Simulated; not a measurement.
Simulated. Plane-wave DFT: natural occupations of the f shells on orthogonalised atomic orbitals at the end of the run, rising, by spin; atoms or cell relaxed as the task says.

```
cell
1.0
     3.5184   -3.5184    0.0000
     3.5184    3.5184    0.0000
     0.0000    0.0000    9.4122
Gd Co B
4 8 8
Direct
  0.0000 0.0000 0.0000
  0.5000 0.0000 0.5000
  0.5000 0.5000 0.0000
  0.0000 0.5000 0.5000
  0.7500 0.2500 0.2500
  0.2500 0.2500 0.7500
  0.2500 0.7500 0.2500
  0.7500 0.7500 0.7500
  0.2500 0.2500 0.2500
  0.7500 0.2500 0.7500
  0.7500 0.7500 0.2500
  0.2500 0.7500 0.7500
  0.0000 0.5000 0.8468
  0.5000 0.5000 0.3468
  0.5000 0.0000 0.8468
  0.0000 0.0000 0.3468
  0.0000 0.5000 0.1532
  0.5000 0.5000 0.6532
  0.5000 0.0000 0.1532
  0.0000 0.0000 0.6532
```

Starting moments (μB): Gd number 1 7.63, Gd number 2 7.63, Gd number 3 7.63, Gd number 4 7.63; others 0.

- cell charge: 0 e
- spin: collinear
- scf start: atoms
- lower state search: off
- functional: PBEsol
- wave cutoff: 420 eV
- k mesh: 4, 4, 2
- k shift: 0.5, 0.5, 0.5 mesh steps
- gaussian smearing: 0.05 eV
- task: single point

Question: How are the f shells occupied at the end?

Answer: 

| shell atom | shell element | shell spin | shell occupation 1 (e) | shell occupation 2 (e) | shell occupation 3 (e) | shell occupation 4 (e) | shell occupation 5 (e) | shell occupation 6 (e) | shell occupation 7 (e) |
| --- | --- | --- | --- | --- | --- | --- | --- | --- | --- |
| 1 | Gd | up | 1 | 1 | 1 | 1 | 1 | 1 | 1 |
| 1 | Gd | down | 0.01 | 0.01 | 0.01 | 0.02 | 0.02 | 0.02 | 0.02 |
| 2 | Gd | up | 1 | 1 | 1 | 1 | 1 | 1 | 1 |
| 2 | Gd | down | 0.01 | 0.01 | 0.01 | 0.02 | 0.02 | 0.02 | 0.02 |
| 3 | Gd | up | 1 | 1 | 1 | 1 | 1 | 1 | 1 |
| 3 | Gd | down | 0.01 | 0.01 | 0.01 | 0.02 | 0.02 | 0.02 | 0.02 |
| 4 | Gd | up | 1 | 1 | 1 | 1 | 1 | 1 | 1 |
| 4 | Gd | down | 0.01 | 0.01 | 0.01 | 0.02 | 0.02 | 0.02 | 0.02 |

Caveats: Gd without a U keeps its half-filled shell, but its 4f levels lie too near the Fermi level; occupations loosely converged; open f or d shells may hold a state above the lowest.

Wall times: PBEsol single point (20 atoms), 5.7 s; PBEsol cell relaxation (2 runs, 5 atoms), 28 to 39 s each. They ran on 8 threads of Arm Neoverse V1. Launch command: `dft run input.yaml --threads 8 --pin off --max-ram 14336MiB --backend cpu --events-out ev --progress --plain --runs-dir out`. Each time covers all that its run computed. The hosts were shared, and the program was a development build.
